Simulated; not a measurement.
Level of theory: DFT PBE, scalar-relativistic, plane waves, PAW. Settings: cutoff 420 eV, Γ-centred meshes spaced at most about 0.3 Å⁻¹, and about 0.25 Å⁻¹ or finer for metals (2π included), Gaussian smearing. Spin is collinear in cells that carry moments; the others ran without spin or lost their moments.

Temperature and zero-point effects are left out.

Two forms of TiW3C4 were relaxed alike.

1. (parallel moments up to 0.3 μB)

```cif
data_structure
_symmetry_space_group_name_H-M 'P-6m2'
_symmetry_Int_Tables_number 187
_cell_length_a 2.9395
_cell_length_b 2.9395
_cell_length_c 11.3035
_cell_angle_alpha 90.000
_cell_angle_beta 90.000
_cell_angle_gamma 120.000
_cell_volume 84.59
loop_
_atom_site_label
_atom_site_type_symbol
_atom_site_symmetry_multiplicity
_atom_site_Wyckoff_symbol
_atom_site_fract_x
_atom_site_fract_y
_atom_site_fract_z
_atom_site_occupancy
Ti1 Ti 1 a 0.00000 0.00000 0.00000 1
W1 W 2 g 0.00000 0.00000 0.75240 1
W2 W 1 b 0.00000 0.00000 0.50000 1
C1 C 2 i 0.66667 0.33333 0.87122 1
C2 C 2 i 0.66667 0.33333 0.37550 1
```

2. (no moments)

```cif
data_structure
_symmetry_space_group_name_H-M 'P4/mmm'
_symmetry_Int_Tables_number 123
_cell_length_a 3.0901
_cell_length_b 3.0901
_cell_length_c 8.6948
_cell_angle_alpha 90.000
_cell_angle_beta 90.000
_cell_angle_gamma 90.000
_cell_volume 83.03
loop_
_atom_site_label
_atom_site_type_symbol
_atom_site_symmetry_multiplicity
_atom_site_Wyckoff_symbol
_atom_site_fract_x
_atom_site_fract_y
_atom_site_fract_z
_atom_site_occupancy
Ti1 Ti 1 d 0.50000 0.50000 0.50000 1
W1 W 2 g 0.00000 0.00000 0.74289 1
W2 W 1 c 0.50000 0.50000 0.00000 1
C1 C 1 a 0.00000 0.00000 0.00000 1
C2 C 2 h 0.50000 0.50000 0.25248 1
C3 C 1 b 0.00000 0.00000 0.50000 1
```

Problem. Which form is favoured at zero pressure, and by what margin per atom?

Solution. Cell 1 is lower, by 84 meV/atom. Cell 1 has Ti and W ordered on tungsten carbide sites, space group P-6m2 (No. 187), 10.6 Å³/atom and no gap on its mesh; cell 2 has Ti and W ordered on rock salt sites, space group P4/mmm (No. 123), 10.4 Å³/atom and no gap. Their magnetic states differ too, which can make part of the margin. In cell 1, around Ti lie 6 C at 2.24 Å, 2 W at 2.80 Å and 6 Ti at 2.94 Å; W on a site of symmetry 3m has 6 C at 2.16–2.23 Å, 1 Ti at 2.80 Å and 7 W at 2.85–2.94 Å; C on its first site has 3 W at 2.16 Å and 3 Ti at 2.24 Å; 2 more sites not described. In cell 2, around Ti lie 6 C at 2.15–2.19 Å and 8 W at 3.04 Å; W on a site of symmetry 4mm has 6 C at 2.11–2.24 Å and 4 Ti at 3.04 Å; C on a site of symmetry 4/mmm has 6 W at 2.19–2.24 Å; 3 more sites not described. Both come from invented guesses.

These runs have no spin–orbit coupling, which can matter for W. Another magnetic order may lie lower. Cells relaxed within their symmetry can be saddle points.
